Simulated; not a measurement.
Computed with DFT PBE, scalar-relativistic, plane waves, PAW. All cells share a 420 eV cutoff and Γ-centred k meshes spaced at most about 0.3 Å⁻¹ (about 0.25 or finer for metals, 2π included). No spin polarisation in the final relaxations.

Each of these unrelaxed guesses is relaxed in cell and atoms within its symmetry. A guess keeps its type if space group and coordination stay and the shape of the cell changes little (axis ratios within about 15 %, angles within 6°); the volume may change.

1. Na7Ta

Space group P4/mmm (No. 123). a = 7.296 Å, b = 7.296 Å, c = 5.159 Å, α = 90.00°, β = 90.00°, γ = 90.00°
```tsv
atom	site	symmetry	x	y	z
Na	4k	m.2m	0.7500	0.7500	0.5000
Na	1c	4/mmm	0.5000	0.5000	0.0000
Na	2f	mmm.	0.5000	0.0000	0.0000
Ta	1a	4/mmm	0.0000	0.0000	0.0000
```

2. NaSr2Sn3

Space group R-3m:H (No. 166). a = 6.352 Å, b = 6.352 Å, c = 15.938 Å, α = 90.00°, β = 90.00°, γ = 120.00°
```json
{"atom": "Na", "site": "3b", "symmetry": "-3m", "x": "0.3333", "y": "0.6667", "z": "0.1667"}
{"atom": "Sr", "site": "6c", "symmetry": "3m", "x": "0.0000", "y": "0.0000", "z": "0.1246"}
{"atom": "Sn", "site": "9e", "symmetry": ".2/m", "x": "0.5000", "y": "0.0000", "z": "0.0000"}
```

Task: Which keep their type?

Result: Guess 2 keeps its type.

```tsv
guess	kept	start group	end group	V start (Å³/atom)	V end	b/a and c/a, end over start	nearest neighbours start	nearest neighbours end
1	no	P4/mmm	P4/mmm	34.3	30.2	1.00, 0.49	Na 12, Ta 12	Na 2/8/10, Ta 10
2	yes	R-3m	R-3m	30.9	30.6	1.00, 0.94	Na 6, Sn 6, Sr 16	Na 6, Sn 6, Sr 16
```

Neighbours count within 15 % of an atom's shortest distance; end groups are read at 0.02 Å (0.05 Å in metals).

These runs have no spin–orbit coupling, which can matter for Ta. A magnetic state wasn't ruled out in cells without spin, among them Na7Ta P4/mmm. Cells relaxed within their symmetry can be saddle points.

In counts of neighbours, a slash parts the counts of unlike sites.

Of two of the runs behind this (PBE cell relaxation; inputs of 6 to 8 atoms), the shorter took 48 s of wall time and the longer 98 s, on one thread of Arm Neoverse V1 or Arm Neoverse V2. Launch command: `dft run input.yaml --threads 1 --pin off --max-ram 2560MiB --backend cpu --events-out ev --progress --plain --runs-dir out`. The hosts were shared, so the times are rough. The program was a development build.
